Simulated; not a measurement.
# MgZn3 on several prototypes: a ranking of structure types by relaxed energy

Computed with the Python package of the program (0.2.0).

`prototypes_mgzn3.py`
```python
# -*- coding: utf-8 -*-
"""Relaxed energies of MgZn3 in several structure types."""

import dft
import numpy as np


def fe3al(A, B, a):
    return (
        dft.Lattice.fcc(a)
        .space_group(225)
        .atom(A, (0, 0, 0))
        .atom(B, (0.5, 0.5, 0.5))
        .atom(B, (0.25, 0.25, 0.25))
        .primitive()
    )


def cu3au(a_site, b_site, a):
    return (
        dft.Lattice.cubic(a)
        .space_group(221)
        .atom(a_site, (0, 0, 0))
        .atom(b_site, (0, 0.5, 0.5))
    )


def reo3(A, B, a):
    return (
        dft.Lattice.cubic(a)
        .space_group(221)
        .atom(A, (0, 0, 0))
        .atom(B, (0.5, 0, 0))
    )


def solve(name, crystal):
    calc = crystal.calculation()
    calc = calc.functional("r2scan")
    calc = calc.basis(600).kpoints(spacing=0.16)
    calc = calc.occupations("fermi_dirac", width=0.05)
    calc = calc.stress()
    calc = calc.band_table()
    calc = calc.relax(force_tolerance=0.01, max_steps=40, cell=True)
    return calc.run(threads=1, pin="off")

def relaxed_twice(name, crystal):
    # the second pass draws mesh and plane waves anew for the relaxed cell
    first = solve(name, crystal)
    again = dft.Crystal(lattice=dft.Lattice.of(first.lattice.cell_ang))
    for site in first.report["lattice"]["sites"]:
        again = again.atom(site["symbol"], site["position_frac"])
    return solve(name, again)


def volume_per_atom(outcome):
    return abs(np.linalg.det(outcome.lattice.cell_ang)) / len(outcome.lattice.sites)


def pressure_gpa(outcome):
    return float(np.trace(outcome.report["stress_gpa"]) / 3)

# starting lattice constants are rough guesses; the relaxation finds the rest
phases = {}
phases["Fe3Al"] = fe3al("Mg", "Zn", 6.3)
phases["Cu3Au"] = cu3au("Mg", "Zn", 3.97)
phases["ReO3"] = reo3("Mg", "Zn", 4.33)

done = {}
for name, crystal in phases.items():
    try:
        done[name] = relaxed_twice(name, crystal)
    except dft.NonConvergedError as error:
        print(name, "did not converge:", str(error)[:120])

energy = {name: o.report["energy_sigma0_ev"] / len(o.lattice.sites) for name, o in done.items()}
lowest = min(energy.values())
rows = [(name, len(o.lattice.sites), 1000 * (energy[name] - lowest), volume_per_atom(o), pressure_gpa(o)) for name, o in done.items()]
rows.sort(key=lambda row: row[2])
print("     phase       atoms  dE (meV/atom)  V (A^3/atom)     P (GPa)")
for row in rows:
    print(f"{str(row[0]):>10}  {row[1]:10d}  {row[2]:13.1f}  {row[3]:12.3f}  {row[4]:10.2f}")
```

Output of `python prototypes_mgzn3.py`:
```text
     phase       atoms  dE (meV/atom)  V (A^3/atom)     P (GPa)
     Cu3Au           4            0.0        15.705        0.03
     Fe3Al           4           40.1        15.532        0.00
      ReO3           4          901.2        36.957        0.00
```

Caveats:
- Pressure is positive in compression.
- The cells are built on prototypes, so most aren't the phase found in nature. Rows bear the name of their start, and a relaxation keeps or raises the symmetry. Differences under 10 to 15 meV an atom lie within the error of mesh and functional.
- Finished in 7.2 min on 1 thread of Arm Neoverse V2, with other jobs on the host, peak memory 1.1 GiB.
